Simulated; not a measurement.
Level of theory: DFT PBE, scalar-relativistic, plane waves, PAW. Settings: cutoff 420 eV, Γ-centred meshes spaced at most about 0.3 Å⁻¹, and about 0.25 Å⁻¹ or finer for metals (2π included), Gaussian smearing. Spin is collinear.

Temperature and zero-point effects are left out.

Two relaxed structures of GdTi2F2:

1. (parallel moments up to 6.7 μB)

```
CELL_PARAMETERS angstrom
3.08671 0.00000 0.00000
-1.54336 2.67317 0.00000
0.00000 0.00000 9.33338
ATOMIC_POSITIONS crystal
Gd 0.00000 0.00000 0.00000
Ti 0.33333 0.66667 0.60960
Ti 0.66667 0.33333 0.39040
F 0.33333 0.66667 0.19919
F 0.66667 0.33333 0.80081
```

2. (opposed moments near 7.1 μB on the magnetic atoms; signs in the order of the file + − 0 0 0 0 0 0 0 0)

```
CELL_PARAMETERS angstrom
3.06971 0.00000 0.00000
-1.53485 2.65844 0.00000
0.00000 0.00000 22.55926
ATOMIC_POSITIONS crystal
Gd 0.00000 0.00000 0.50000
Gd 0.00000 0.00000 0.00000
Ti 0.33333 0.66667 0.11772
Ti 0.66667 0.33333 0.88228
Ti 0.66667 0.33333 0.61772
Ti 0.33333 0.66667 0.38228
F 0.33333 0.66667 0.67138
F 0.66667 0.33333 0.32863
F 0.66667 0.33333 0.17137
F 0.33333 0.66667 0.82862
```

**Question.** Which form is favoured at zero pressure, and by what margin per atom?

**Answer.** Cell 2 is lower, by 85 meV/atom. Cell 1 has space group P-3m1 (No. 164), 15.4 Å³/atom and no gap on its mesh; cell 2 has space group P6_3/mmc (No. 194), 18.4 Å³/atom and no gap. Counting F atoms around Gd and Ti (those within 1.25 times the shortest such distance or 1.15 times the sum of covalent radii, 1.27 where that leaves under three; a plus sign parts nearer from farther groups; the shortest distance is added where it exceeds 1.18 times the sum of covalent radii), cell 1 has Gd 6, Ti 3 and cell 2 has Gd 6+6 from 4.3 Å, Ti 3. Their magnetic states differ too, which can make part of the margin. In cell 1, Gd has 6 F at 2.58 Å and 6 Gd at 3.09 Å; Ti is surrounded by 3 F at 2.52 Å, 3 Ti at 2.71 Å and 6 Ti at 3.09 Å; around F lie 3 Ti at 2.52 Å, 3 Gd at 2.58 Å and 6 F at 3.09 Å. In cell 2, Gd has 6 Gd at 3.07 Å and 6 Ti at 3.19 Å; around Ti lie 3 F at 2.15 Å, 6 Ti at 3.07 Å and 3 Gd at 3.19 Å; F has 3 Ti at 2.15 Å. Both come from invented guesses.

The 4f shell of Gd is treated without a Hubbard U, which places its levels poorly. The magnetic state reached may not be the lowest. Cells relaxed within their symmetry can be saddle points. Some candidate types were left out of the draw beforehand, so a known form may be missing.
